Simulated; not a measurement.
# SiO2 (alpha-cristobalite): the structure under pressure, part 2 of 3

The task, for SiO2 (alpha-cristobalite): follow the structure under pressure.

DFT PBE, scalar-relativistic, plane waves, PAW. Earlier steps stand in the parts before.

## Step 3: Cell and atoms relaxed at 1.5 GPa

It takes the final geometry of step 2.

input.yaml

```yaml
crystal:
  lattice:
    - [5.0846838194, 0.0, 0.0]
    - [0.0, 5.0846838194, 0.0]
    - [0.0, 0.0, 7.1024302847]
  atoms:
    - { symbol: Si, position: [0.2937382928, 0.2937382928, 0.0] }
    - { symbol: Si, position: [0.2062617072, 0.7937382928, 0.25] }
    - { symbol: Si, position: [0.7062617072, 0.7062617072, 0.5] }
    - { symbol: Si, position: [0.7937382928, 0.2062617072, 0.75] }
    - { symbol: O, position: [0.2412231213, 0.0932145505, 0.1740925443] }
    - { symbol: O, position: [0.4067854495, 0.7412231213, 0.4240925443] }
    - { symbol: O, position: [0.7587768787, 0.9067854495, 0.6740925443] }
    - { symbol: O, position: [0.5932145505, 0.2587768787, 0.9240925443] }
    - { symbol: O, position: [0.7412231213, 0.4067854495, 0.5759074557] }
    - { symbol: O, position: [0.9067854495, 0.7587768787, 0.3259074557] }
    - { symbol: O, position: [0.2587768787, 0.5932145505, 0.0759074557] }
    - { symbol: O, position: [0.0932145505, 0.2412231213, 0.8259074557] }
scf:
  occupations: { method: fixed }
output:
  forces: true
  stress: true
  eigenvalues: true
hamiltonian:
  xc: pbe
basis:
  ecutwfc: 600
kpoints:
  mp_grid: { grid: [5, 5, 4] }
relax:
  f_tol: 0.002
  max_steps: 60
  cell: { stress_tol: 0.01, p_target: 1.5 }
```

Started as:

```console
dft run input.yaml --threads 4 --pin off --max-ram 10240MiB --backend cpu --events-out ev --progress --plain --runs-dir out
```

What it wrote:

```text
Warning: RAYON_NUM_THREADS=4 ignored (pool sized by the plan → 4); use --threads N
Engine: dft, x86_64-unknown-linux-gnu
Pseudopotentials: kind: paw
Pseudopotential: Si, paw, valence charge 4, recommended cutoff 420 eV (normal), Si.paw
Pseudopotential: O, paw, valence charge 6, recommended cutoff 420 eV (normal), O.paw
Functional definition: PBE
  parameter kappa = 0.804
  parameter beta = 0.06672455060314922
  exchange = pbe_x(kappa = kappa, mu = beta*pi^2/3)
  correlation = pbe_c(beta = beta)
Crystal: 12 atoms, lattice volume = 183.626 Å³
Basis set: ecut = 600 eV, 6145 PW (Γ), exchange–correlation on 90×90×120 points (8 copies of the dense FFT grid, shifted against one another)
Bands: 44, of which v1, the nominal top of the filled ones, is band 32 counted from 1 (31 counted from 0)
Symmetry: 8 space group operations
Space group: P41212 (ITA 92), of the structure as read, at distance tolerance 5.7e-5 Å
k-points: 18 of 100 (time reversal used)
Non-local potential: Si, projectors of the file, l = 0: 2, l = 1: 2, l = 2: 2
Non-local potential: O, projectors of the file, l = 0: 2, l = 1: 2, l = 2: 1
PAW form: soft (Blöchl's): semilocal exchange-correlation on the pseudo side does not see the compensation charge
PAW one-centre angular grid: Si, 110 points (default); XC on 64 Gauss nodes
PAW one-centre angular grid: O, 110 points (default); XC on 64 Gauss nodes
Initial density: superposition of atomic densities (neutral atoms: chi_scale 0, normalization atom), corrected by the library's trained network
Initial wavefunctions: pseudopotential atomic-orbital guess
Functional: x = pbe(κ = 0.804, μ = 0.2195149727645171), c = pbe(β = 0.06672455060314922)
SCF iter   1: F=—  HF=-7096.425482 eV  |F-HF|=—  |Δ(HF+E_count)|=         —  Δρ=1.15e-3  dr2=6.55e-4  ethr=1.77e-3  ⟨swp⟩=4.7  Hψ=3392  notcnv=0  defer=167
preconditioner: auto → Resta (q_TF=auto, 2.289 Å⁻¹)  ε∞=2.8  [insulator: Δε(μ)=5.506 eV  Ē_g=16.444 eV  n_scr=36 (ndim 8)  ℏωp=21.9 eV  f_vac=0.256  ε∞_Penn≈2.8]
SCF iter   2: F=—  HF=-7096.427587 eV  |F-HF|=—  |Δ(HF+E_count)|=   2.10e-3  Δρ=5.94e-4  dr2=1.41e-4  ethr=1.02e-6  ⟨swp⟩=2.6  Hψ=1594  notcnv=0  defer=179
SCF iter   3: F=—  HF=-7096.428175 eV  |F-HF|=—  |Δ(HF+E_count)|=   5.88e-4  Δρ=2.09e-4  dr2=4.87e-5  ethr=2.21e-7  ⟨swp⟩=2.0  Hψ=1315  notcnv=0  defer=179
SCF iter   4: F=—  HF=-7096.428038 eV  |F-HF|=—  |Δ(HF+E_count)|=   1.37e-4  Δρ=3.68e-5  dr2=1.50e-6  ethr=7.61e-8  ⟨swp⟩=2.0  Hψ=1106  notcnv=0  defer=173
SCF iter   5: F=—  HF=-7096.428040 eV  |F-HF|=—  |Δ(HF+E_count)|=   2.22e-6  Δρ=1.37e-5  dr2=2.45e-7  ethr=2.35e-9  ⟨swp⟩=2.3  Hψ=1276  notcnv=0  defer=178
SCF iter   6: F=-7096.428040 eV  HF=-7096.428040 eV  |F-HF|=6.56e-9  |Δ(HF+E_count)|=   4.76e-7  Δρ=1.72e-6  dr2=4.83e-9  ethr=1.56e-10  ⟨swp⟩=14.5  Hψ=4799  notcnv=0
SCF 1 converged in 6 iterations: F = -7096.428040 eV  dr2 = 4.83e-9
relax step   1: F+E_penalty+E_count = -7096.42804029 eV  Δ(F+E_penalty+E_count) = +0.000e0 eV  max|allowed force component| = 4.018e-4 eV/Å  Δτ_max = 0.0000 Å  P = -0.001 GPa  Ω = 183.626 Å³  (6 SCF iters, dr2 threshold 1.00e-7 eV, accepted)
Crystal: 12 atoms, lattice volume = 181.942 Å³
Basis set: ecut = 600 eV, 6041 PW (Γ), exchange–correlation on 90×90×120 points (8 copies of the dense FFT grid, shifted against one another)
Initial density: handed on by an earlier stage of this run
Initial wavefunctions: those handed on with the density
iter 1 solved again at ethr=1.03e-5 eV; its pass at ethr=3.10e-3 eV (dr2=6.58e-3 eV) is discarded
SCF iter   1: F=—  HF=-7096.427402 eV  |F-HF|=—  |Δ(HF+E_count)|=         —  Δρ=2.15e-3  dr2=5.94e-3  ethr=1.03e-5  ⟨swp⟩=3.1  Hψ=2835  notcnv=0  defer=179
preconditioner: auto → Resta (q_TF=auto, 2.292 Å⁻¹)  ε∞=2.8  [insulator: Δε(μ)=5.560 eV  Ē_g=16.500 eV  n_scr=36 (ndim 8)  ℏωp=22.0 eV  f_vac=0.249  ε∞_Penn≈2.8]
SCF iter   2: F=—  HF=-7096.426128 eV  |F-HF|=—  |Δ(HF+E_count)|=   1.27e-3  Δρ=1.08e-3  dr2=1.05e-3  ethr=9.29e-6  ⟨swp⟩=2.0  Hψ=1163  notcnv=0  defer=179
SCF iter   3: F=—  HF=-7096.425879 eV  |F-HF|=—  |Δ(HF+E_count)|=   2.49e-4  Δρ=3.62e-4  dr2=1.70e-4  ethr=1.64e-6  ⟨swp⟩=2.0  Hψ=1261  notcnv=0  defer=178
SCF iter   4: F=—  HF=-7096.425877 eV  |F-HF|=—  |Δ(HF+E_count)|=   2.11e-6  Δρ=5.88e-5  dr2=4.36e-6  ethr=2.66e-7  ⟨swp⟩=2.4  Hψ=1276  notcnv=0  defer=180
SCF iter   5: F=-7096.425881 eV  HF=-7096.425881 eV  |F-HF|=2.20e-7  |Δ(HF+E_count)|=   4.02e-6  Δρ=9.07e-6  dr2=1.63e-7  ethr=1.87e-9  ⟨swp⟩=13.2  Hψ=4911  notcnv=0
SCF 2 converged in 5 iterations: F = -7096.425881 eV  dr2 = 1.63e-7
relax step   2: F+E_penalty+E_count = -7096.42588093 eV  Δ(F+E_penalty+E_count) = +2.159e-3 eV  max|allowed force component| = 5.002e-2 eV/Å  Δτ_max = 0.0118 Å  P = +0.734 GPa  Ω = 181.942 Å³  energy of the carried Pulay correction = +2.401e-4 eV  (5 SCF iters, dr2 threshold 1.20e-6 eV, accepted)
Crystal: 12 atoms, lattice volume = 176.755 Å³
Basis set: ecut = 600 eV, 5895 PW (Γ), exchange–correlation on 90×90×120 points (8 copies of the dense FFT grid, shifted against one another)
iter 1 solved again at ethr=1.12e-4 eV; its pass at ethr=3.10e-3 eV (dr2=7.17e-2 eV) is discarded
SCF iter   1: F=—  HF=-7096.419891 eV  |F-HF|=—  |Δ(HF+E_count)|=         —  Δρ=7.96e-3  dr2=7.33e-2  ethr=1.12e-4  ⟨swp⟩=1.0  Hψ=3275  notcnv=0  defer=172
preconditioner: auto → Resta (q_TF=auto, 2.303 Å⁻¹)  ε∞=2.8  [insulator: Δε(μ)=5.652 eV  Ē_g=16.628 eV  n_scr=36 (ndim 8)  ℏωp=22.3 eV  f_vac=0.229  ε∞_Penn≈2.8]
SCF iter   2: F=—  HF=-7096.405275 eV  |F-HF|=—  |Δ(HF+E_count)|=   1.46e-2  Δρ=4.15e-3  dr2=1.51e-2  ethr=1.12e-4  ⟨swp⟩=2.4  Hψ=1189  notcnv=0  defer=179
SCF iter   3: F=—  HF=-7096.404016 eV  |F-HF|=—  |Δ(HF+E_count)|=   1.26e-3  Δρ=1.27e-3  dr2=2.04e-3  ethr=2.35e-5  ⟨swp⟩=3.0  Hψ=1304  notcnv=0  defer=179
SCF iter   4: F=—  HF=-7096.403876 eV  |F-HF|=—  |Δ(HF+E_count)|=   1.40e-4  Δρ=2.48e-4  dr2=6.26e-5  ethr=3.19e-6  ⟨swp⟩=2.0  Hψ=1161  notcnv=0  defer=179
SCF iter   5: F=—  HF=-7096.403852 eV  |F-HF|=—  |Δ(HF+E_count)|=   2.38e-5  Δρ=3.69e-5  dr2=2.11e-6  ethr=9.78e-8  ⟨swp⟩=2.9  Hψ=1338  notcnv=0  defer=173
SCF iter   6: F=-7096.403856 eV  HF=-7096.403856 eV  |F-HF|=6.16e-8  |Δ(HF+E_count)|=   3.91e-6  Δρ=4.87e-6  dr2=3.16e-8  ethr=1.87e-9  ⟨swp⟩=14.6  Hψ=4965  notcnv=0
SCF 3 converged in 6 iterations: F = -7096.403856 eV  dr2 = 3.16e-8
relax step   3: F+E_penalty+E_count = -7096.40385636 eV  Δ(F+E_penalty+E_count) = +2.202e-2 eV  max|allowed force component| = 1.302e-1 eV/Å  Δτ_max = 0.0494 Å  P = +2.176 GPa  Ω = 176.755 Å³  energy of the carried Pulay correction = +1.004e-3 eV  (6 SCF iters, dr2 threshold 1.20e-6 eV, accepted)
Crystal: 12 atoms, lattice volume = 171.135 Å³
Basis set: ecut = 600 eV, 5691 PW (Γ), exchange–correlation on 90×90×120 points (8 copies of the dense FFT grid, shifted against one another)
iter 1 solved again at ethr=2.02e-4 eV; its pass at ethr=3.10e-3 eV (dr2=1.30e-1 eV) is discarded
SCF iter   1: F=—  HF=-7096.417859 eV  |F-HF|=—  |Δ(HF+E_count)|=         —  Δρ=1.08e-2  dr2=1.30e-1  ethr=2.02e-4  ⟨swp⟩=1.1  Hψ=3455  notcnv=0  defer=170
preconditioner: auto → Resta (q_TF=auto, 2.316 Å⁻¹)  ε∞=2.9  [insulator: Δε(μ)=5.661 eV  Ē_g=16.637 eV  n_scr=36 (ndim 8)  ℏωp=22.7 eV  f_vac=0.206  ε∞_Penn≈2.9]
SCF iter   2: F=—  HF=-7096.387242 eV  |F-HF|=—  |Δ(HF+E_count)|=   3.06e-2  Δρ=5.61e-3  dr2=3.00e-2  ethr=2.02e-4  ⟨swp⟩=3.0  Hψ=1170  notcnv=0  defer=179
SCF iter   3: F=—  HF=-7096.382146 eV  |F-HF|=—  |Δ(HF+E_count)|=   5.10e-3  Δρ=1.44e-3  dr2=2.51e-3  ethr=4.69e-5  ⟨swp⟩=2.6  Hψ=1153  notcnv=0  defer=179
SCF iter   4: F=—  HF=-7096.381771 eV  |F-HF|=—  |Δ(HF+E_count)|=   3.75e-4  Δρ=3.59e-4  dr2=1.12e-4  ethr=3.93e-6  ⟨swp⟩=2.0  Hψ=1167  notcnv=0  defer=179
SCF iter   5: F=—  HF=-7096.381789 eV  |F-HF|=—  |Δ(HF+E_count)|=   1.85e-5  Δρ=5.56e-5  dr2=4.42e-6  ethr=1.75e-7  ⟨swp⟩=3.0  Hψ=1463  notcnv=0  defer=176
SCF iter   6: F=-7096.381798 eV  HF=-7096.381798 eV  |F-HF|=1.53e-7  |Δ(HF+E_count)|=   8.43e-6  Δρ=6.45e-6  dr2=6.95e-8  ethr=1.87e-9  ⟨swp⟩=15.0  Hψ=5183  notcnv=0
SCF 4 converged in 6 iterations: F = -7096.381798 eV  dr2 = 6.95e-8
relax step   4: F+E_penalty+E_count = -7096.38179793 eV  Δ(F+E_penalty+E_count) = +2.206e-2 eV  max|allowed force component| = 5.953e-2 eV/Å  Δτ_max = 0.0742 Å  P = +2.053 GPa  Ω = 171.135 Å³  energy of the carried Pulay correction = +1.874e-3 eV  (6 SCF iters, dr2 threshold 1.20e-6 eV, accepted)
Crystal: 12 atoms, lattice volume = 168.946 Å³
Basis set: ecut = 600 eV, 5587 PW (Γ), exchange–correlation on 90×90×120 points (8 copies of the dense FFT grid, shifted against one another)
iter 1 solved again at ethr=4.30e-5 eV; its pass at ethr=3.10e-3 eV (dr2=2.75e-2 eV) is discarded
SCF iter   1: F=—  HF=-7096.373448 eV  |F-HF|=—  |Δ(HF+E_count)|=         —  Δρ=5.20e-3  dr2=2.79e-2  ethr=4.30e-5  ⟨swp⟩=2.1  Hψ=3179  notcnv=0  defer=179
preconditioner: auto → Resta (q_TF=auto, 2.321 Å⁻¹)  ε∞=2.9  [insulator: Δε(μ)=5.632 eV  Ē_g=16.609 eV  n_scr=36 (ndim 8)  ℏωp=22.9 eV  f_vac=0.199  ε∞_Penn≈2.9]
SCF iter   2: F=—  HF=-7096.367435 eV  |F-HF|=—  |Δ(HF+E_count)|=   6.01e-3  Δρ=2.73e-3  dr2=7.04e-3  ethr=4.30e-5  ⟨swp⟩=3.0  Hψ=1159  notcnv=0  defer=179
SCF iter   3: F=—  HF=-7096.366302 eV  |F-HF|=—  |Δ(HF+E_count)|=   1.13e-3  Δρ=4.48e-4  dr2=2.27e-4  ethr=1.10e-5  ⟨swp⟩=3.1  Hψ=1227  notcnv=0  defer=180
SCF iter   4: F=—  HF=-7096.366224 eV  |F-HF|=—  |Δ(HF+E_count)|=   7.81e-5  Δρ=1.62e-4  dr2=2.85e-5  ethr=3.55e-7  ⟨swp⟩=2.0  Hψ=1261  notcnv=0  defer=178
SCF iter   5: F=—  HF=-7096.366231 eV  |F-HF|=—  |Δ(HF+E_count)|=   6.95e-6  Δρ=3.75e-5  dr2=2.06e-6  ethr=4.45e-8  ⟨swp⟩=2.0  Hψ=1035  notcnv=0  defer=178
SCF iter   6: F=-7096.366234 eV  HF=-7096.366234 eV  |F-HF|=7.17e-8  |Δ(HF+E_count)|=   2.53e-6  Δρ=3.93e-6  dr2=3.87e-8  ethr=1.50e-9  ⟨swp⟩=13.6  Hψ=5049  notcnv=0
SCF 5 converged in 6 iterations: F = -7096.366234 eV  dr2 = 3.87e-8
relax step   5: F+E_penalty+E_count = -7096.36623360 eV  Δ(F+E_penalty+E_count) = +1.556e-2 eV  max|allowed force component| = 6.691e-3 eV/Å  Δτ_max = 0.0348 Å  P = +1.456 GPa  Ω = 168.946 Å³  energy of the carried Pulay correction = +2.226e-3 eV  (6 SCF iters, dr2 threshold 9.62e-7 eV, accepted)
Crystal: 12 atoms, lattice volume = 168.765 Å³
iter 1 solved again at ethr=1.13e-7 eV; its pass at ethr=3.10e-3 eV (dr2=7.26e-5 eV) is discarded
SCF iter   1: F=—  HF=-7096.364700 eV  |F-HF|=—  |Δ(HF+E_count)|=         —  Δρ=2.50e-4  dr2=7.39e-5  ethr=1.13e-7  ⟨swp⟩=2.6  Hψ=2768  notcnv=0  defer=155
preconditioner: auto → Resta (q_TF=auto, 2.321 Å⁻¹)  ε∞=2.9  [insulator: Δε(μ)=5.637 eV  Ē_g=16.602 eV  n_scr=36 (ndim 8)  ℏωp=22.9 eV  f_vac=0.199  ε∞_Penn≈2.9]
SCF iter   2: F=—  HF=-7096.364681 eV  |F-HF|=—  |Δ(HF+E_count)|=   1.92e-5  Δρ=1.31e-4  dr2=1.61e-5  ethr=1.13e-7  ⟨swp⟩=2.8  Hψ=1194  notcnv=0  defer=100
SCF iter   3: F=—  HF=-7096.364677 eV  |F-HF|=—  |Δ(HF+E_count)|=   3.86e-6  Δρ=3.78e-5  dr2=1.93e-6  ethr=2.52e-8  ⟨swp⟩=2.2  Hψ=1279  notcnv=0  defer=100
SCF iter   4: F=—  HF=-7096.364603 eV  |F-HF|=—  |Δ(HF+E_count)|=   7.40e-5  Δρ=8.59e-6  dr2=6.63e-8  ethr=3.01e-9  ⟨swp⟩=2.0  Hψ=1124  notcnv=0  defer=100
SCF iter   5: F=-7096.364603 eV  HF=-7096.364603 eV  |F-HF|=4.02e-9  |Δ(HF+E_count)|=   6.83e-8  Δρ=1.29e-6  dr2=1.91e-9  ethr=1.23e-11  ⟨swp⟩=11.3  Hψ=4589  notcnv=0
SCF 6 converged in 5 iterations: F = -7096.364603 eV  dr2 = 1.91e-9
relax step   6: F+E_penalty+E_count = -7096.36460329 eV  Δ(F+E_penalty+E_count) = +1.630e-3 eV  max|allowed force component| = 8.407e-4 eV/Å  Δτ_max = 0.0016 Å  P = +1.506 GPa  Ω = 168.765 Å³  energy of the carried Pulay correction = +2.255e-3 eV  (5 SCF iters, dr2 threshold 7.84e-9 eV, accepted)
Basis set: ecut = 600 eV, 5587 PW (Γ), exchange–correlation on 80×80×120 points (8 copies of the dense FFT grid, shifted against one another)
Initial wavefunctions: pseudopotential atomic-orbital guess (no wavefunctions were taken with the density)
iter 1 solved again at ethr=3.62e-8 eV; its pass at ethr=3.10e-3 eV (dr2=2.32e-5 eV) is discarded
SCF iter   1: F=—  HF=-7096.362977 eV  |F-HF|=—  |Δ(HF+E_count)|=         —  Δρ=9.41e-5  dr2=1.14e-6  ethr=3.62e-8  ⟨swp⟩=3.7  Hψ=5542  notcnv=0  defer=179
preconditioner: auto → Resta (q_TF=auto, 2.321 Å⁻¹)  ε∞=2.9  [insulator: Δε(μ)=5.636 eV  Ē_g=16.613 eV  n_scr=36 (ndim 8)  ℏωp=22.9 eV  f_vac=0.200  ε∞_Penn≈2.9]
SCF iter   2: F=—  HF=-7096.362870 eV  |F-HF|=—  |Δ(HF+E_count)|=   1.07e-4  Δρ=4.89e-5  dr2=3.21e-7  ethr=1.78e-9  ⟨swp⟩=2.4  Hψ=1186  notcnv=0  defer=179
SCF iter   3: F=—  HF=-7096.362872 eV  |F-HF|=—  |Δ(HF+E_count)|=   1.71e-6  Δρ=4.13e-6  dr2=1.69e-8  ethr=5.02e-10  ⟨swp⟩=2.0  Hψ=1272  notcnv=0  defer=179
SCF iter   4: F=—  HF=-7096.362872 eV  |F-HF|=—  |Δ(HF+E_count)|=   2.81e-9  Δρ=7.46e-7  dr2=1.91e-10  ethr=2.64e-11  ⟨swp⟩=2.1  Hψ=1170  notcnv=0  defer=179
SCF iter   5: F=—  HF=-7096.362872 eV  |F-HF|=—  |Δ(HF+E_count)|=  3.45e-10  Δρ=1.87e-7  dr2=1.94e-11  ethr=1.00e-12  ⟨swp⟩=2.0  Hψ=1201  notcnv=0  defer=179
SCF iter   6: F=-7096.362872 eV  HF=-7096.362872 eV  |F-HF|=0.00e0  |Δ(HF+E_count)|=  4.09e-11  Δρ=1.92e-8  dr2=5.51e-13  ethr=1.00e-12  ⟨swp⟩=16.4  Hψ=5451  notcnv=0
SCF 7 converged in 6 iterations: F = -7096.362872 eV  dr2 = 5.51e-13
relax step   7: F+E_penalty+E_count = -7096.36287200 eV  Δ(F+E_penalty+E_count) = +1.731e-3 eV  max|allowed force component| = 8.706e-4 eV/Å  Δτ_max = 0.0000 Å  P = +1.497 GPa  Ω = 168.765 Å³  stress off target by 6.10e-3 GPa  SCF on the basis re-selected at this cell (its energy is not comparable with the rows above)  (6 SCF iters)
basis re-selected at this cell: Δ(F+E_penalty+E_count) = +1.731e-3 eV, ΔP = -0.009 GPa vs the last step (what re-selecting the basis moved, of the pressure what is left beyond the Pulay correction that the steps carried, after the strain that the cell walked since its last selection, with what the two solves' SCF thresholds leave and, on support functions, any second-order correction that the steps lacked; it is no measure of the basis error at this ecutwfc). The dense FFT grid was sized anew with the basis: this SCF ran on 40×40×60 points, the steps before it on 45×45×60, so part of this shift can come from that change (see relax.cell in the input reference). This SCF's stress stands 6.10e-3 GPa from its target on what of the cell is left free (relax.cell.stress_tol is 1.00e-2 GPa) and its largest allowed force component is 8.71e-4 eV/Å (relax.f_tol is 2.00e-3 eV/Å): within both
SCF converged after 6 iterations
Free energy (F): -7096.362872 eV
Harris-Foulkes:  -7096.362872 eV  (|F-HF|=0.00e0)
Internal energy: -7096.362872 eV  (E = F + TS)
E sigma→0 (E₀):  -7096.362872 eV
Fermi energy:    1.555529 eV
--- Per-component energies (eV) ---
  E_band       = -338.971232
  E_kinetic    = 1605.919624
  E_local      = -4343.647328  (includes V_loc(G=0)·N_el)
  E_nonlocal   = 480.800489
  E_hartree    = 1585.500363
  E_xc         = -816.149943
  E_vxc        = -947.165929  (∫ρ·V_xc dr)
  E_paw        = -3324.557763  (= ΣΔE_a)
  E_vpaw       = -305.883933  (= ΣTr[D̂ρ^β])
  E_aug_tail   = 0.005137  (compensation charges beyond the density's cutoff)
  E_ewald      = -2284.233451
  E_smearing   = -0.000000  (= −TS)
  E_closure    = 0.000000  (closes the sum)
  Σ components = -7096.362872   (vs F -7096.362872, Δ=0.00e0)
--- Forces (eV/Å), atoms counted from 1 ---
  atom   1  Si     0.00087063     0.00087063    -0.00000000
  atom   2  Si    -0.00087063     0.00087063     0.00000000
  atom   3  Si    -0.00087063    -0.00087063    -0.00000000
  atom   4  Si     0.00087063    -0.00087063     0.00000000
  atom   5  O      0.00001584     0.00057995     0.00004858
  atom   6  O     -0.00057995     0.00001584     0.00004858
  atom   7  O     -0.00001584    -0.00057995     0.00004858
  atom   8  O      0.00057995    -0.00001584     0.00004858
  atom   9  O      0.00001584    -0.00057995    -0.00004858
  atom  10  O     -0.00057995    -0.00001584    -0.00004858
  atom  11  O     -0.00001584     0.00057995    -0.00004858
  atom  12  O      0.00057995     0.00001584    -0.00004858
  max |Σ_I F_I| component: 4.23e-18 eV/Å
--- Stress (GPa, compression-positive) ---
        1.498696      -0.000000       0.000000
       -0.000000       1.498696      -0.000000
        0.000000      -0.000000       1.493896
  P = ⅓ Tr σ = 1.4971 GPa (14.971 kbar)
--- Band table (eV; the first three rows and the last of 18) ---
  k-point 0: bands = ["-17.7989", "-16.8982", "-16.8982", "-15.7653", "-15.7085", "-15.7077", "-15.7021", "-15.7021", "-7.7285", "-5.6689", "-5.6689", "-4.1339", "-3.9955", "-3.9955", "-3.5165", "-3.3335", "-1.4134", "-1.3740", "-1.3740", "-0.7695", "-0.6019", "-0.3221", "-0.1194", "-0.0842", "-0.0842", "0.1694", "0.3090", "0.3090", "0.8487", "1.1754", "1.1754", "1.5555", "7.1914", "10.3479", "10.3479", "10.8044", "10.8044", "11.1087", "11.7264", "12.3895", "12.6872", "12.6872", "12.9705", "13.2607"]
  k-point 1: bands = ["-17.7351", "-17.2609", "-16.5040", "-15.8659", "-15.7076", "-15.7067", "-15.7046", "-15.7012", "-7.5571", "-6.4131", "-4.9876", "-4.2195", "-3.9822", "-3.8744", "-3.6245", "-3.4309", "-1.3445", "-1.3330", "-1.2592", "-0.7386", "-0.5493", "-0.3040", "-0.2773", "-0.1937", "-0.1187", "-0.0142", "0.3186", "0.7167", "0.8838", "0.9602", "1.1686", "1.4479", "7.5574", "9.6432", "10.4456", "10.8870", "11.1247", "11.3881", "11.4865", "12.3828", "12.4563", "12.7770", "12.8309", "12.9551"]
  k-point 2: bands = ["-17.5498", "-17.5498", "-16.1358", "-16.1358", "-15.7067", "-15.7067", "-15.7033", "-15.7033", "-7.0845", "-7.0845", "-4.4917", "-4.4917", "-3.8341", "-3.8341", "-3.6569", "-3.6569", "-1.2830", "-1.2830", "-0.9534", "-0.9534", "-0.4226", "-0.4226", "-0.2246", "-0.2246", "-0.2171", "-0.2171", "0.6148", "0.6148", "0.9670", "0.9670", "1.1817", "1.1817", "8.4894", "8.4894", "10.8462", "10.8462", "11.2796", "11.2796", "12.0969", "12.0969", "12.1511", "12.1511", "13.0555", "13.0555"]
  k-point 17: bands = ["-17.0744", "-17.0744", "-16.6370", "-16.6370", "-15.7789", "-15.7789", "-15.7753", "-15.7753", "-6.1554", "-6.1554", "-5.2854", "-5.2854", "-3.4354", "-3.4354", "-3.3860", "-3.3860", "-1.5257", "-1.5257", "-1.1377", "-1.1377", "-0.8478", "-0.8478", "-0.3791", "-0.3791", "0.2058", "0.2058", "0.2612", "0.2612", "0.8150", "0.8150", "1.1687", "1.1687", "10.1887", "10.1887", "10.8400", "10.8400", "11.3197", "11.3197", "11.4376", "11.4376", "11.6723", "11.6723", "12.1377", "12.1377"]
--- Relaxed structure (6 steps of the walk, 6 accepted, 1 SCFs on fresh bases) ---
  F+E_penalty+E_count = -7096.36287200 eV   max|allowed force component| = 8.706e-4 eV/Å   (the final SCF, on the basis selected at the relaxed cell)
  cell:  # Å, volume = 168.7652 Å³
    - [4.961234680431591, -8.614488209560398e-34, 8.312858365411425e-18]
    - [1.7228976419120796e-34, 4.961234680431591, -4.30669705941043e-34]
    - [1.1611635866453309e-17, -6.015716356851958e-34, 6.856514264640317]
  atoms:
    - { symbol: Si, position: [0.30747398455460684, 0.30747398455460684, -4.510283935371662e-19] }
    - { symbol: Si, position: [0.19252601544539313, 0.807473984554607, 0.25] }
    - { symbol: Si, position: [0.6925260154453932, 0.6925260154453932, 0.5] }
    - { symbol: Si, position: [0.807473984554607, 0.19252601544539313, 0.75] }
    - { symbol: O, position: [0.2357285317977708, 0.1205507480527081, 0.1877102921168097] }
    - { symbol: O, position: [0.3794492519472918, 0.7357285317977708, 0.4377102921168096] }
    - { symbol: O, position: [0.7642714682022291, 0.8794492519472918, 0.6877102921168097] }
    - { symbol: O, position: [0.6205507480527082, 0.26427146820222913, 0.9377102921168095] }
    - { symbol: O, position: [0.7357285317977708, 0.3794492519472918, 0.5622897078831903] }
    - { symbol: O, position: [0.8794492519472918, 0.7642714682022291, 0.3122897078831903] }
    - { symbol: O, position: [0.26427146820222913, 0.6205507480527082, 0.062289707883190326] }
    - { symbol: O, position: [0.1205507480527081, 0.2357285317977708, 0.8122897078831903] }
```

Wall time 56 s (4 threads of Intel Xeon at 2.70GHz, shared host); peak memory 0.77 GiB.

The steps of the relaxation:

```
step  energy from step 1 (eV/cell)  largest force component (eV/Å)  pressure (GPa)  volume (Å³)
   1                        0.0000                          0.0004            0.00       183.63
   2                        0.0022                          0.0500            0.73       181.94
   3                        0.0242                          0.1302            2.18       176.76
   4                        0.0462                          0.0595            2.05       171.14
   5                        0.0618                          0.0067            1.46       168.95
   6                        0.0634                          0.0008            1.51       168.77
   7                        0.0652                          0.0009            1.50       168.77
```

Step 1 is the start. Step 7 repeats the geometry before it on a plane-wave basis chosen anew for that cell, so its energy need not be comparable with the rows above.

«Before» is this run's own start.

|  | before | after | change |
| --- | --- | --- | --- |
| a (Å) | 5.085 | 4.961 | -2.4 % |
| b (Å) | 5.085 | 4.961 | -2.4 % |
| c (Å) | 7.102 | 6.857 | -3.5 % |
| volume (Å³/atom) | 15.30 | 14.06 | -8.1 % |
| shortest distance (Å) | 1.625 | 1.625 | 0.0 % |
| space group (0.01 Å) | P4_12_12 | P4_12_12 | same |

The run keeps the 8 symmetry operations of the start, so it could not have lowered the symmetry.

(Part 2 of 3 ends here.)
